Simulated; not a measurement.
# Sn and Te on the sites of bcc: ordering energies of Sn3Te

Computed with DFT PBE, scalar-relativistic, plane waves, PAW. Settings: cutoff 420 eV, Γ-centred meshes spaced at most about 0.3 Å⁻¹, and about 0.25 Å⁻¹ or finer for metals (2π included), Gaussian smearing. No spin polarisation.

All energies are static (0 K, no zero-point motion). Each row is a relaxed arrangement of Sn and Te on shared sites of the bcc type. The column n gives the unlike atoms among the 8 nearest shared sites, averaged over those sites; energies count from the lowest row.

```json
{"row": "1", "space group": "Fm-3m (No. 225)", "source": "invented", "atoms": "4", "n (of 8)": "4.00", "V (Å³/atom)": "28.10", "gap on mesh (eV)": "0", "ΔE (meV/atom)": "?"}
{"row": "2", "space group": "P4/mmm (No. 123)", "source": "invented", "atoms": "4", "n (of 8)": "4.00", "V (Å³/atom)": "28.52", "gap on mesh (eV)": "0", "ΔE (meV/atom)": "0.0"}
{"row": "3", "space group": "P4/mmm (No. 123)", "source": "invented", "atoms": "4", "n (of 8)": "4.00", "V (Å³/atom)": "28.22", "gap on mesh (eV)": "0", "ΔE (meV/atom)": "24.6"}
```

The cell of row 1:

Space group Fm-3m (No. 225). a = 7.661 Å, b = 7.661 Å, c = 7.661 Å, α = 90.00°, β = 90.00°, γ = 90.00°
```json
{"atom": "Sn", "site": "8c", "symmetry": "-43m", "x": "0.2500", "y": "0.2500", "z": "0.7500"}
{"atom": "Sn", "site": "4a", "symmetry": "m-3m", "x": "0.0000", "y": "0.0000", "z": "0.0000"}
{"atom": "Te", "site": "4b", "symmetry": "m-3m", "x": "0.5000", "y": "0.0000", "z": "0.0000"}
```

Question: Estimate the missing energy, and say where the row ranks.

Answer: 54.0 meV/atom, above row 3, the highest. The count n alone doesn't order these rows. Rows 1 and 2 share n and still differ by 54.0 meV/atom, so farther pairs, strain or a change of electronic state count too. Row 1: Sn on a site of symmetry -43m is surrounded by 4 Te at 3.32 Å, 4 Sn at 3.32 Å and 6 Sn at 3.83 Å; Sn on a site of symmetry m-3m is surrounded by 8 Sn at 3.32 Å and 6 Te at 3.83 Å; around Te lie 8 Sn at 3.32 Å and 6 Sn at 3.83 Å.

For metals, differences of a few meV/atom aren't resolved. Spin–orbit coupling, which can matter for Te, is left out. The best arrangement computed on the fcc type lies 39 meV/atom higher than the lowest row. The lowest form computed is outside the table: Im-3m, 94 meV/atom below the lowest row. Only small cells were tried. Some structure types and database cells were kept out of the candidates from the start, so a known form may be missing.

All three arrangements already have the most Sn–Te nearest contacts this composition allows, since every Te has only Sn in its first shell. The energy differences must therefore come from farther neighbours, cell shape and the electronic response to them. The cubic row keeps Te out of the second shell of Te as well, yet lies highest, so simple charge ordering doesn't decide the sequence. Its symmetry also forces equal bond lengths within each shell, whereas the tetragonal cells can adjust their axial ratio. This probably lets the directional p orbitals of Sn and Te bond more effectively. Energy falls as volume rises across all three rows, which suggests that dense packing isn't the driving force.

The preference for a form outside the table fits the chemistry of SnTe, whose rocksalt structure favours p bonding along perpendicular axes over eightfold contacts. SnTe is also the established compound of this system, and these relative energies don't show that Sn3Te would resist separation into SnTe and tin.
